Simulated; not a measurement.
## Phonons of Hf (Im-3m)

Question: is the lattice of Hf (Im-3m) stable, and if so, what are its coupling constant and resistivity?

Calculated with an electronic-structure code; DFT PBE, scalar-relativistic, plane waves, PAW.

This is not the structure that Hf takes at ambient pressure and room temperature (hexagonal, No. 194); it is a model or a phase of other conditions.

**1. Starting point**

The structure is cubic, space group Im-3m (No. 229). Conventional cell: a = 3.610 Å, b = 3.610 Å, c = 3.610 Å, α = 90.00°, β = 90.00°, γ = 90.00°. Nearest to Hf lie 8 Hf at 3.13 Å.

**2. Quick single point**

One cheap point first: pressure, gap and cost.

The input, input.yaml:

```yaml
crystal:
  lattice:
    - [-1.805, 1.805, 1.805]
    - [1.805, -1.805, 1.805]
    - [1.805, 1.805, -1.805]
  atoms:
    - { symbol: Hf, position: [0.0, 0.0, 0.0] }
kpoints:
  mp_grid: { grid: [8, 8, 8] }
hamiltonian:
  xc: pbe
scf:
  occupations: { method: gaussian, width: 0.1 }
output:
  forces: true
  stress: true
  eigenvalues: true
```

Run with:

```bash
dft run input.yaml --threads 4 --pin off --max-ram 10240MiB --backend cpu --events-out ev --progress --plain --runs-dir out
```

Numbers of over 12 decimals in the logs are rounded to 6 here.

What it wrote:

```text
[the first part of the log is left out]
Harris-Foulkes:  -15721.172612 eV  (|F-HF|=9.37e-9)
Internal energy: -15721.162844 eV  (E = F + TS)
E sigma→0 (E₀):  -15721.167728 eV
Entropy (-TS):   -0.009768 eV (-9.768 meV/atom)
Fermi energy:    18.504124 eV
--- Per-component energies (eV) ---
  E_band       = 6.418077
  E_kinetic    = 422.666729
  E_local      = -5202.558708  (includes V_loc(G=0)·N_el)
  E_nonlocal   = -1244.675928
  E_hartree    = 2436.470905
  E_xc         = -299.363085
  E_vxc        = -265.231861  (∫ρ·V_xc dr)
  E_paw        = -6927.209413  (= ΣΔE_a)
  E_vpaw       = 1423.286653  (= ΣTr[D̂ρ^β])
  E_aug_tail   = -0.000001  (compensation charges beyond the density's cutoff)
  E_ewald      = -4906.493341
  E_smearing   = -0.009768  (= −TS)
  E_closure    = 0.000000  (closes the sum)
  Σ components = -15721.172611   (vs F -15721.172611, Δ=0.00e0)
--- Forces (eV/Å), atoms counted from 1 ---
  atom   1  Hf     0.00000000     0.00000000     0.00000000
  max |Σ_I F_I| component: 3.45e-31 eV/Å
--- Stress (GPa, compression-positive) ---
       -5.310525      -0.000000       0.000000
       -0.000000      -5.310525      -0.000000
       -0.000000       0.000000      -5.310525
  P = ⅓ Tr σ = -5.3105 GPa (-53.105 kbar)
--- Band table (eV; the first three rows and the last of 29) ---
  k-point 0: bands = ["-43.1795", "-11.4929", "-11.4929", "-11.4929", "6.8505", "6.8505", "6.8505", "6.9129", "6.9129", "6.9129", "6.9380", "11.6323", "19.9824", "19.9824", "19.9824", "22.6221", "22.6221"]
  k-point 1: bands = ["-43.1716", "-11.5998", "-11.5269", "-11.4932", "6.8533", "6.8571", "6.8574", "6.9067", "6.9100", "6.9108", "6.9302", "12.1649", "19.6316", "19.7952", "20.5164", "22.1845", "22.6315"]
  k-point 2: bands = ["-43.1526", "-11.8496", "-11.6081", "-11.4940", "6.8582", "6.8732", "6.8733", "6.8932", "6.8944", "6.9077", "6.9229", "13.5352", "18.9099", "19.0625", "22.0357", "22.1425", "22.7720"]
  k-point 28: bands = ["-43.0844", "-11.9825", "-11.9825", "-11.9825", "6.8344", "6.8778", "6.8778", "6.8778", "6.9197", "6.9197", "6.9197", "16.1312", "16.1312", "24.9065", "24.9065", "24.9065", "25.3326"]
```

The job ended after 0.63 s (4 threads of Arm Neoverse V1, shared host; peak memory 0.27 GiB).

Numbers from this step:

* pressure: -5.311 GPa
* volume per atom: 23.52 Å³
* metallic on mesh: yes
* gap on the k-mesh: 0 eV

The start is at -5.3 GPa on this mesh and has no gap.

**3. Relaxation**

Lattice constant and positions set the bands and the force constants, so the cell is relaxed first.

input.yaml, the sections that differ from step 2:

```yaml
kpoints:
  mp_grid: { grid: [12, 12, 12] }
relax:
  adjacent_minimum: "off"
  f_tol: 0.005
  max_steps: 80
  cell: { stress_tol: 0.05 }
# crystal, hamiltonian, scf, output: as in step 2
```

What it wrote:

```text
[...]
Crystal: 1 atoms, lattice volume = 23.523 Å³
Basis set: ecut = 420 eV, 459 PW (Γ), exchange–correlation on 48×48×48 points (8 copies of the dense FFT grid, shifted against one another)
Bands: 17, of which v1, the nominal top of the filled ones, is band 13 counted from 1 (12 counted from 0)
Symmetry: 48 space group operations
[...]
k-points: 72 of 1728
[...]
SCF iter   1: F=—  HF=-15721.166715 eV  |F-HF|=—  |Δ(HF+E_count)|=         —  Δρ=2.37e-3  dr2=6.57e-4  ethr=1.77e-3  ⟨swp⟩=4.6  Hψ=5084  notcnv=0
[...]
SCF iter   6: F=-15721.166664 eV  HF=-15721.166664 eV  |F-HF|=1.85e-8  |Δ(HF+E_count)|=   1.30e-8  Δρ=1.05e-5  dr2=2.38e-8  ethr=3.85e-10  ⟨swp⟩=5.0  Hψ=4576  notcnv=0
SCF 1 converged in 6 iterations: F = -15721.166664 eV  dr2 = 2.38e-8
[...]
relax step   1: F+E_penalty+E_count = -15721.16666425 eV  Δ(F+E_penalty+E_count) = +0.000e0 eV  max|allowed force component| = 0.000e0 eV/Å  Δτ_max = 0.0000 Å  P = -4.992 GPa  Ω = 23.523 Å³  (6 SCF iters, dr2 threshold 1.00e-7 eV, accepted)
Crystal: 1 atoms, lattice volume = 21.169 Å³
Basis set: ecut = 420 eV, 381 PW (Γ), exchange–correlation on 48×48×48 points (8 copies of the dense FFT grid, shifted against one another)
[...]
iter 1 solved again at ethr=2.52e-6 eV; its pass at ethr=3.10e-3 eV (dr2=6.55e-4 eV) is discarded
[...]
SCF iter   6: F=-15721.169912 eV  HF=-15721.169912 eV  |F-HF|=1.89e-8  |Δ(HF+E_count)|=   2.19e-8  Δρ=9.97e-6  dr2=1.88e-8  ethr=3.85e-10  ⟨swp⟩=5.9  Hψ=5969  notcnv=0
SCF 2 converged in 6 iterations: F = -15721.169912 eV  dr2 = 1.88e-8
relax step   2: F+E_penalty+E_count = -15721.16991226 eV  Δ(F+E_penalty+E_count) = -3.248e-3 eV  max|allowed force component| = 0.000e0 eV/Å  Δτ_max = 0.0000 Å  P = +5.579 GPa  Ω = 21.169 Å³  energy of the carried Pulay correction = +5.572e-4 eV  (6 SCF iters, dr2 threshold 1.00e-7 eV, accepted)
Crystal: 1 atoms, lattice volume = 22.349 Å³
Basis set: ecut = 420 eV, 429 PW (Γ), exchange–correlation on 48×48×48 points (8 copies of the dense FFT grid, shifted against one another)
[...]
SCF iter   6: F=-15721.187587 eV  HF=-15721.187587 eV  |F-HF|=6.59e-9  |Δ(HF+E_count)|=   1.04e-8  Δρ=4.79e-6  dr2=5.27e-9  ethr=3.85e-10  ⟨swp⟩=4.6  Hψ=4627  notcnv=0
SCF 3 converged in 6 iterations: F = -15721.187587 eV  dr2 = 5.27e-9
relax step   3: F+E_penalty+E_count = -15721.18758667 eV  Δ(F+E_penalty+E_count) = -1.767e-2 eV  max|allowed force component| = 0.000e0 eV/Å  Δτ_max = 0.0000 Å  P = -0.450 GPa  Ω = 22.349 Å³  energy of the carried Pulay correction = +2.707e-4 eV  (6 SCF iters, dr2 threshold 1.00e-7 eV, accepted)
[...]
relax step   4: F+E_penalty+E_count = -15721.18775074 eV  Δ(F+E_penalty+E_count) = -1.641e-4 eV  max|allowed force component| = 0.000e0 eV/Å  Δτ_max = 0.0000 Å  P = -0.013 GPa  Ω = 22.252 Å³  energy of the carried Pulay correction = +2.937e-4 eV  (4 SCF iters, dr2 threshold 1.00e-7 eV, accepted)
[...]
SCF iter   6: F=-15721.187469 eV  HF=-15721.187469 eV  |F-HF|=3.64e-12  |Δ(HF+E_count)|=  1.82e-12  Δρ=2.13e-7  dr2=6.62e-12  ethr=1.00e-12  ⟨swp⟩=6.1  Hψ=5893  notcnv=0
SCF 5 converged in 6 iterations: F = -15721.187469 eV  dr2 = 6.62e-12
relax step   5: F+E_penalty+E_count = -15721.18746948 eV  Δ(F+E_penalty+E_count) = +2.813e-4 eV  max|allowed force component| = 0.000e0 eV/Å  Δτ_max = 0.0000 Å  P = -0.018 GPa  Ω = 22.252 Å³  stress off target by 1.85e-2 GPa  SCF on the basis re-selected at this cell (its energy is not comparable with the rows above)  (6 SCF iters)
basis re-selected at this cell: Δ(F+E_penalty+E_count) = +2.813e-4 eV, ΔP = -0.005 GPa vs the last step (what re-selecting the basis moved, of the pressure what is left beyond the Pulay correction that the steps carried, after the strain that the cell walked since its last selection, with what the two solves' SCF thresholds leave and, on support functions, any second-order correction that the steps lacked; it is no measure of the basis error at this ecutwfc). This SCF's stress stands 1.85e-2 GPa from its target on what of the cell is left free (relax.cell.stress_tol is 5.00e-2 GPa) and its largest allowed force component is 0.00e0 eV/Å (relax.f_tol is 5.00e-3 eV/Å): [rest of the remark cut]
SCF converged after 6 iterations
Free energy (F): -15721.187469 eV
[...]
Internal energy: -15721.178950 eV  (E = F + TS)
E sigma→0 (E₀):  -15721.183210 eV
Entropy (-TS):   -0.008519 eV (-8.519 meV/atom)
Fermi energy:    19.694260 eV
[...]
--- Stress (GPa, compression-positive) ---
       -0.018479       0.000000      -0.000000
        0.000000      -0.018479      -0.000000
        0.000000      -0.000000      -0.018479
  P = ⅓ Tr σ = -0.0185 GPa (-0.185 kbar)
--- Band table (eV; the first three rows and the last of 72) ---
  k-point 0: bands = [... 9 lower, 8.2632, 8.2935, 12.6316, 21.2040, 21.2040, 21.2040, 24.0010, 24.0010]
  k-point 1: bands = [... 9 lower, 8.2619, 8.2888, 12.8885, 21.0256, 21.1305, 21.4608, 23.7283, 24.0008]
  k-point 2: bands = [... 9 lower, 8.2591, 8.2798, 13.6100, 20.5814, 20.7879, 22.2136, 23.4055, 24.0332]
  k-point 71: bands = [... 9 lower, 8.2716, 8.2716, 17.0787, 17.0787, 26.4922, 26.4922, 26.4922, 26.9398]
--- Relaxed structure (4 steps of the walk, 4 accepted, 1 SCFs on fresh bases) ---
  F+E_penalty+E_count = -15721.18746948 eV   max|allowed force component| = 0.000e0 eV/Å   (the final SCF, on the basis selected at the relaxed cell)
  cell:  # Å, volume = 22.2520 Å³
    - [-1.771890, 1.771890, 1.771890]
    - [1.771890, -1.771890, 1.771890]
    - [1.771890, 1.771890, -1.771890]
  atoms:
    - { symbol: Hf, position: [0.0, 0.0, 0.0] }
```

Wall time 3.2 s (4 threads); peak memory 0.32 GiB; 11 s of CPU time.

The steps of the relaxation:

```csv
step,energy less that of the first step (eV),largest force component (eV/Å),pressure (GPa),volume (Å³)
1,0.0000,0.0000,-4.99,23.52
2,-0.0032,0.0000,5.58,21.17
3,-0.0209,0.0000,-0.45,22.35
4,-0.0211,0.0000,-0.01,22.25
5*,-0.0208,0.0000,-0.02,22.25
```

Relaxation steps marked * repeat the geometry before them on a plane-wave basis chosen anew for their cell, so energy and pressure can jump there.

```csv
"conventional cell, symmetrised",before,after,change
a (Å),3.610,3.544,-1.8 %
b (Å),3.610,3.544,-1.8 %
c (Å),3.610,3.544,-1.8 %
volume (Å³/atom),23.52,22.25,-5.4 %
```

The relaxed structure:

```xyz
1
Lattice="-1.7719 1.7719 1.7719 1.7719 -1.7719 1.7719 1.7719 1.7719 -1.7719" Properties=species:S:1:pos:R:3 pbc="T T T"
Hf    0.0000    0.0000    0.0000
```

Numbers from this step:

```
pressure        : -0.01848 GPa
volume per atom : 22.25 Å³
```

The largest force is now zero by symmetry and the largest stress component 0.018 GPa, small enough for phonons.

**4. Phonons: q 2×2×2, k 6×6×6**

Before any scattering is computed, the phonons show whether the structure is a minimum.

The input, input.yaml:

```yaml
crystal:
  lattice:
    - [-1.7718896218, 1.7718896218, 1.7718896218]
    - [1.7718896218, -1.7718896218, 1.7718896218]
    - [1.7718896218, 1.7718896218, -1.7718896218]
  atoms:
    - { symbol: Hf, position: [0.0, 0.0, 0.0] }
kpoints:
  mp_grid: { grid: [6, 6, 6] }
hamiltonian:
  xc: pbe
scf:
  occupations: { method: methfessel_paxton, width: 0.2 }
output:
  eigenvalues: true
phonons:
  method: dfpt
  qmesh: [2, 2, 2]
  temperatures: { t_max: 1000, t_step: 50 }
  qpath:
    path:
      - [[0.0, 0.0, 0.0], [0.5, -0.5, 0.5], [0.0, 0.0, 0.5], [0.0, 0.0, 0.0], [0.25, 0.25, 0.25], [0.5, -0.5, 0.5]]
      - [[0.25, 0.25, 0.25], [0.0, 0.0, 0.5]]
    npoints: 10
```

What it wrote:

```text
[...]
Crystal: 1 atoms, lattice volume = 22.252 Å³
Basis set: ecut = 420 eV, 429 PW (Γ), exchange–correlation on 48×48×48 points (8 copies of the dense FFT grid, shifted against one another)
Bands: 17, of which v1, the nominal top of the filled ones, is band 13 counted from 1 (12 counted from 0)
Symmetry: 48 space group operations
k-points: 16 of 216
[...]
SCF iter   1: F=—  HF=-15721.156546 eV  |F-HF|=—  |Δ(HF+E_count)|=         —  Δρ=2.17e-3  dr2=3.76e-4  ethr=1.77e-3  ⟨swp⟩=4.8  Hψ=1123  notcnv=0
[...]
SCF iter   8: F=-15721.156399 eV  HF=-15721.156399 eV  |F-HF|=5.46e-12  |Δ(HF+E_count)|=  3.64e-12  S|Δr|=    0.00e0  Δρ=8.92e-9  dr2=8.11e-15  ethr=1.00e-12  ⟨swp⟩=5.1  Hψ=1072  notcnv=0
SCF 1 converged in 8 iterations: F = -15721.156399 eV  dr2 = 8.11e-15
[...]
NSCF: frozen V_eff on 16 k-points
[...]
DFPT response loops at q = (0, 0, 0) (fractional): preconditioner auto → Kerker (q_TF=auto, 2.800 Å⁻¹) (partly filled bands, converged f_vac=0.000); β = 1.00, the filter's whole step (`scf.mixing.beta` (0.50) is not read by the response loops under this deck's `scf.mixing.preconditioner`; to damp them name `kerker` or `kerker_dos`, under which they read `scf.mixing.beta`, and type it under 1.00, their step now; both keys bind the ground state too); Broyden in place of MSR1
[...]
SCF converged after 8 iterations
Stability not checked: this state was not tested for a lower state beside it, because cold or Methfessel-Paxton smearing, or corrected tetrahedra, fill the levels in a way that the test cannot read (fill_not_monotonic; see scf.lower_state_search)
Free energy (F): -15721.156399 eV
[...]
Internal energy: -15721.153845 eV  (E = F + TS)
E sigma→0 (E₀):  -15721.155761 eV
Entropy (-TS):   -0.002554 eV (-2.554 meV/atom)
Fermi energy:    19.725985 eV
[...]
--- Band table (eV; the first three rows and the last of 16) ---
  k-point 0: bands = [... 9 lower, 8.2488, 8.2758, 12.6320, 21.1963, 21.1963, 21.1963, 23.9928, 23.9928]
  k-point 1: bands = [... 9 lower, 8.2447, 8.2628, 13.6102, 20.5744, 20.7815, 22.2054, 23.3978, 24.0251]
  k-point 2: bands = [... 9 lower, 8.2425, 8.2587, 15.6202, 19.5812, 19.9835, 23.7753, 24.3976, 24.9229]
  k-point 15: bands = [... 9 lower, 8.2558, 8.2558, 17.0758, 17.0758, 26.4806, 26.4806, 26.4806, 26.9393]
--- Phonons (Γ-DFPT): 1 representative perturbation + reference (Σ response iterations 3) ---
  ASR residual: 6.571e-6 → 0.000e0 eV/Å²; symmetrization residual: 6.063e-12 eV/Å²
  ASR residual per site (eV/Å²): 6.57e-6
  Γ frequencies (cm⁻¹): 0.00 0.00 0.00
--- Phonons (arbitrary-q DFPT): 3 irreducible q on the 2×2×2 mesh ---
  q = [0.0000, 0.0000, 0.0000] (star 1, of the zone-centre solve; hermiticity 3.79e-7, symmetrization 9.23e-7): 0.00 0.00 0.00
  q = [0.0000, 0.0000, -0.5000] (star 6, 2 solved perturbations in 114 linear systems a pass and spin channel, the states on 68 of 216 k-point pairs; hermiticity 7.27e-13, symmetrization 1.46e-12): -92.94 40.59 73.49
  q = [-0.5000, -0.5000, -0.5000] (star 1, 1 solved perturbation on 30 of 216 k-point pairs; hermiticity 6.20e-13, symmetrization 6.72e-13): 127.06 127.06 127.06
  sum rule: each row above includes the acoustic sum rule's correction from the zone centre's row sums; it moved no ω² by more than (0.10 cm⁻¹)²
  mesh force constants: q→R imaginary residual 0.00e0; ASR residual 6.571e-6 → 0.000e0 eV/Å²; symmetrization residual 1.332e-15 eV/Å²
  interpolated dispersion: 62 rows × 3 modes
  density of states and harmonic sums: on the 24×24×24 q-mesh, interpolated from the force constants of a 2×2×2 supercell (no non-analytic term)
  largest difference from the sums on the solved wave vectors: F 2.84e-2 eV, S 3.26e-5 and C_V 9.17e-6 eV/K
  zero-point energy: 0.007660 eV/cell   skipped modes (ω ≤ 0): 443, of them read as no rigid motion or as one in doubt: 440 (1.076e0 modes/cell left out, lowest -92.94 cm⁻¹)   left out of the sums: 3.59e-1 of the cell's modes: C_V's classical limit lies that fraction below 3 k_B per atom; for a crystal, a wire or a layer, F and S can be off by more, and a phonons.interpolated_qmesh denser along its periods is the remedy for the sampling
```

Wall time 3.9 s (4 threads); peak memory 0.43 GiB; 12 s of CPU time.

This step gave:

```yaml
share_of_imaginary_modes_in_the_plain_interpolation_between_solved_wavevectors: 0.359
highest_frequency_solved_or_plainly_interpolated: 127.1 cm⁻¹
```

Solved on the 2×2×2 mesh alone; all other wavevectors are interpolated. The phonon branches at the labelled points (cm⁻¹):

```csv
point,branch 1,branch 2,branch 3
Γ,0,0,0
halfway,-46,82,82
H,127,127,127
halfway,61,94,104
N,-93,41,74
halfway,-66,29,52
Γ,0,0,0
halfway,-55,-55,49
P,-70,-70,-70
halfway,29,79,79
H,127,127,127
jump to P,-70,-70,-70
halfway,-88,-23,17
N,-93,41,74
```

The phonon branches as a text plot (rows in cm⁻¹):

```
    123 |         ******                                ***
    113 |        *    ***                              **
    104 |         *    ***
     95 |       *        **                           **
     86 |     **        * *
     77 |        *         ****                      *
     68 |    *                 **                     *        **
     58 |                * *                        *
     49 |   *               *    *        **
     40 |       *            **** *      *  *                 ***
     31 |  *                     * *    *    *       *
     22 |                         ***              *
     13 | *                         ** *                      *
      3 |*                           **
     -6 |                 *
    -15 |                            * *
    -24 | *                         *   *
    -33 |                                *    *              *
    -42 |  *  **                   *      *       *
    -52 |                         *        *   *    *       *
    -61 |   **                              *    *         *
    -70 |                        *           ****  *       *
    -79 |                  *    *                **        **
    -88 |                   ****                             ****
         Γ           H       N        Γ         P        H|P    N
```

Lowest modes at the softest wavevector of the mesh. Modes at q = (0.000, 0.500, 0.000) (negative means imaginary):

```csv
mode,frequency (cm⁻¹)
1,-92.9
2,40.6
3,73.5
```

Displacements in mode 1 (-92.9 cm⁻¹), the largest set to 1, in the home cell:
```
Hf1 -1.00  0.00  1.00
```

Displacements in mode 3 (73.5 cm⁻¹), the largest set to 1, in the home cell:
```
Hf1 0.00 1.00 0.00
```

Among the solved wavevectors the lowest mode, translations apart, is -92.9 cm⁻¹, imaginary.

(Part 1 of 2 ends here.)

[Logs are printed without paths, hosts, clocks, repeated set-up lines and the standing remarks that a program may print on its own settings, such as how far it seeks lower states.]

[Hosts, paths, dates, database ids (printed as entryN), source tags and the programs' standing remarks are cut or masked in the printed files.]
